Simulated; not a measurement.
# Core-electron binding energies in KMgH3

Cell: a structure deposited in the COD, its atoms then relaxed with PBE in this cell, repeated to a supercell; a hole's nearest image is 7.0 Å away.

Space group Pm-3m (No. 221); a = 4.0250 Å.

```
site  Wyckoff  site symmetry       x       y       z
  K1       1a           m-3m  0.0000  0.0000  0.0000
 Mg5       1b           m-3m  0.5000  0.5000  0.5000
  H9       3c         4/mm.m  0.0000  0.5000  0.5000
```

One atom of each set is listed; the run and its k-mesh use a cell of 20 atoms with edges of 6.97, 6.97, 6.97 Å.

Method: Kohn–Sham DFT, PBE, plane waves and PAW, scalar-relativistic, 420 eV cutoff, Γ-centred 4×4×4 k-points, fixed occupations.

Each value is a total-energy difference between the cell with one core hole and the ground state (ΔSCF), counted from the top of the valence band. The cell with the hole is spin-polarised, as the shell with the hole is left with one unpaired spin. The periodic images are corrected with the calculated ε∞ = 3.55.

Q: What binding energies does the calculation give for K 2p, Mg 1s?

A: 

```
 line  atom     first shell  E_B (eV)  j = l + ½ / j = l − ½ (eV)
 K 2p     1  12 H at 2.85 Å     291.7               290.8 / 293.6
Mg 1s     5   6 H at 2.01 Å    1300.8                           –
```

For p, d and f shells E_B is the weighted mean of the two lines, whose splitting comes from the free atom's Dirac orbitals.

The program doubts some values: the cell is too small to check the potential alignment. Absolute PBE values can be off by an eV or more. Multiplets, satellites and widths aren't calculated.

The run took 54 s of wall time (54 s of CPU time) and 0.68 GiB at its peak, on 1 thread of Arm Neoverse V1 (aarch64; 8 cores open to the job, memory cap 2.5 GiB, no GPU), a shared host with a load of 0.4 a core.
